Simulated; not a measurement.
Energy ranking of Al₄CoRu₃ structures

All numbers below come from an electronic-structure code, DFT PBE, scalar-relativistic, plane waves, PAW. Settings: cutoff 420 eV, Γ-centred meshes spaced at most about 0.3 Å⁻¹, and about 0.25 Å⁻¹ or finer for metals (2π included), Gaussian smearing. Cells run with spin keep no moment; the others have no spin polarisation.

The zero of energy is the elements' standard structures at the same level; no fitted shifts are applied.

These are static total energies at zero pressure. Only the structures computed here compete, so a lower one can exist. The k mesh leaves some 4 meV/atom of noise in the energy of each metallic cell.

Invented guesses were relaxed alike, and ends that match in structure were merged. ΔE counts from the first row. Coordination counts all near atoms (those within 1.25 times the shortest distance at each site; a plus sign parts nearer from farther groups). The ends were matched against large subsets of the Crystallography Open Database and the Materials Project, so a missing match doesn't prove that a structure is unreported.

```json
{"#": "1", "reached from": "Ru/Co ordered on a cell of AlRu", "type and space group": "P4/mmm (No. 123)", "atoms": "8", "Å³/atom": "13.1", "coordination": "Al 8+6, Co 8+6, Ru 8+6", "ΔE (meV/atom)": "0", "gap on mesh (eV)": "0.00", "in databases": "no match", "checks": "no imaginary mode on a 1×1×4 q mesh"}
{"#": "2", "reached from": "Ru/Co ordered on a cell of AlRu", "type and space group": "P4/mmm (No. 123)", "atoms": "8", "Å³/atom": "13.1", "coordination": "Al 8+6, Co 8+6, Ru 8+6", "ΔE (meV/atom)": "2", "gap on mesh (eV)": "0.00", "in databases": "no match", "checks": "-"}
{"#": "3", "reached from": "Ru/Co ordered on a cell of AlCo", "type and space group": "Im-3m (No. 229)", "atoms": "8", "Å³/atom": "13.1", "coordination": "Al 8+6, Co 8+6, Ru 8+6", "ΔE (meV/atom)": "3", "gap on mesh (eV)": "0.00", "in databases": "no match", "checks": "-"}
```

The first two are tied within the noise. The first: Space group P4/mmm (No. 123), tetragonal, a = 5.933 Å, c = 2.980 Å. Al has 2 Co at 2.54 Å, 6 Ru at 2.57–2.61 Å and 6 Al at 2.91–3.02 Å; Co is surrounded by 8 Al at 2.54 Å, 4 Ru at 2.97 Å and 2 Co at 2.98 Å; Ru on a site of symmetry 4/mmm has 8 Al at 2.61 Å and 6 Ru at 2.97–2.98 Å; Ru on a site of symmetry mmm has 8 Al at 2.57 Å, 2 Co at 2.97 Å and 4 Ru at 2.97–2.98 Å. Its energy over the elements is −0.63 eV/atom. A negative formation energy is needed for stability but isn't enough: competing phases decide. An observed structure of this formula, if there is one, may be missing.

```cif
data_structure
_symmetry_space_group_name_H-M 'P4/mmm'
_symmetry_Int_Tables_number 123
_cell_length_a 5.9328
_cell_length_b 5.9328
_cell_length_c 2.9801
_cell_angle_alpha 90.000
_cell_angle_beta 90.000
_cell_angle_gamma 90.000
_cell_volume 104.89
loop_
_atom_site_label
_atom_site_type_symbol
_atom_site_symmetry_multiplicity
_atom_site_Wyckoff_symbol
_atom_site_fract_x
_atom_site_fract_y
_atom_site_fract_z
_atom_site_occupancy
Al1 Al 4 j 0.74513 0.74513 0.00000 1
Co1 Co 1 d 0.50000 0.50000 0.50000 1
Ru1 Ru 1 b 0.00000 0.00000 0.50000 1
Ru2 Ru 2 e 0.00000 0.50000 0.50000 1
```

The second: Space group P4/mmm (No. 123), tetragonal, a = 4.199 Å, c = 5.953 Å. Al is surrounded by 2 Co at 2.56 Å, 6 Ru at 2.56–2.59 Å and 6 Al at 2.93–3.02 Å; around Co lie 8 Al at 2.56 Å and 6 Ru at 2.97–2.98 Å; Ru on its first site is surrounded by 8 Al at 2.59 Å, 4 Ru at 2.97 Å and 2 Co at 2.98 Å; around Ru on its second site lie 8 Al at 2.59 Å and 6 Ru at 2.97–2.98 Å; 1 more site not described. Counting all near atoms, the first and the second both have Al 8+6, Co 8+6, Ru 8+6. Shaken at random and relaxed again, row 1 came back. Shaken at random and relaxed again, row 2 came back. Cells without such a test can be saddle points.

Space group P4/mmm (No. 123). a = 4.199 Å, b = 4.199 Å, c = 5.953 Å, α = 90.00°, β = 90.00°, γ = 90.00°
| atom | site | symmetry | x | y | z |
| --- | --- | --- | --- | --- | --- |
| Al | 4i | 2mm. | 0.5000 | 0.0000 | 0.7460 |
| Co | 1b | 4/mmm | 0.0000 | 0.0000 | 0.5000 |
| Ru | 1a | 4/mmm | 0.0000 | 0.0000 | 0.0000 |
| Ru | 1c | 4/mmm | 0.5000 | 0.5000 | 0.0000 |
| Ru | 1d | 4/mmm | 0.5000 | 0.5000 | 0.5000 |
